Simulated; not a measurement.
The calculation used DFT PBE, scalar-relativistic, plane waves, PAW. Settings: cutoff 420 eV, Γ-centred meshes spaced at most about 0.3 Å⁻¹, and about 0.25 Å⁻¹ or finer for metals (2π included), Gaussian smearing. No spin polarisation.

Each guess is relaxed in cell and atoms at zero pressure, on a coarse mesh first where it starts far from rest and then on a converged one. The steps can't lower the symmetry of the start, but it can rise. Energies are static (0 K, no zero-point motion).

Two unrelaxed guesses for TaGe₄:

A.

```cif
data_structure
_symmetry_space_group_name_H-M 'Immm'
_symmetry_Int_Tables_number 71
_cell_length_a 3.8016
_cell_length_b 5.9561
_cell_length_c 6.8872
_cell_angle_alpha 90.000
_cell_angle_beta 90.000
_cell_angle_gamma 90.000
_cell_volume 155.94
loop_
_atom_site_label
_atom_site_type_symbol
_atom_site_symmetry_multiplicity
_atom_site_Wyckoff_symbol
_atom_site_fract_x
_atom_site_fract_y
_atom_site_fract_z
_atom_site_occupancy
Ta1 Ta 2 a 0.00000 0.00000 0.00000 1
Ge1 Ge 8 l 0.00000 0.20320 0.34055 1
```

B.

```cif
data_structure
_symmetry_space_group_name_H-M 'Pm-3m'
_symmetry_Int_Tables_number 221
_cell_length_a 4.5691
_cell_length_b 4.5691
_cell_length_c 4.5691
_cell_angle_alpha 90.000
_cell_angle_beta 90.000
_cell_angle_gamma 90.000
_cell_volume 95.39
loop_
_atom_site_label
_atom_site_type_symbol
_atom_site_symmetry_multiplicity
_atom_site_Wyckoff_symbol
_atom_site_fract_x
_atom_site_fract_y
_atom_site_fract_z
_atom_site_occupancy
Ta1 Ta 1 b 0.50000 0.50000 0.50000 1
Ge1 Ge 1 a 0.00000 0.00000 0.00000 1
Ge2 Ge 3 c 0.50000 0.50000 0.00000 1
```

Question: Do they relax into the same structure? If not, which is lower?

Answer: No. A ends lower, by 0.40 eV/atom. A: Immm at 15.6 Å³/atom → Immm at 19.0 Å³/atom; B: Pm-3m at 19.1 Å³/atom → Pm-3m at 25.4 Å³/atom. Counting Ge atoms around Ta (those within 1.25 times the shortest such distance or 1.15 times the sum of covalent radii, 1.27 where that leaves under three; a plus sign parts nearer from farther groups), the end of A has Ta 8+4 and the end of B has Ta 6. The end of A holds Ge–Ge bonds in all directions (shortest 2.47 Å); in the end of B the shortest Ge–Ge distance is 3.55 Å. End of A. Conventional cell: a = 3.541 Å, b = 5.861 Å, c = 9.157 Å. Ta has 8 Ge at 2.80 Å, 4 Ge at 3.45 Å and 2 Ta at 3.54 Å; around Ge lie 4 Ge at 2.47–2.71 Å, 2 Ta at 2.80 Å, 1 Ge at 3.39 Å, 1 Ta at 3.45 Å and 2 Ge at 3.54 Å. End of B. Conventional cell: a = 5.027 Å. Around Ta lie 6 Ge at 2.51 Å; Ge on a site of symmetry m-3m has 12 Ge at 3.55 Å (long against covalent radii, as for large ions); Ge on a site of symmetry 4/mmm has 2 Ta at 2.51 Å and 12 Ge at 3.55 Å.

Ends held by symmetry can be saddle points. Even the lowest of the cells shown lies +0.24 eV/atom against the elements. These runs have no spin–orbit coupling, which can matter for Ta. Some candidate types were left out of the draw beforehand, so a known form may be missing.
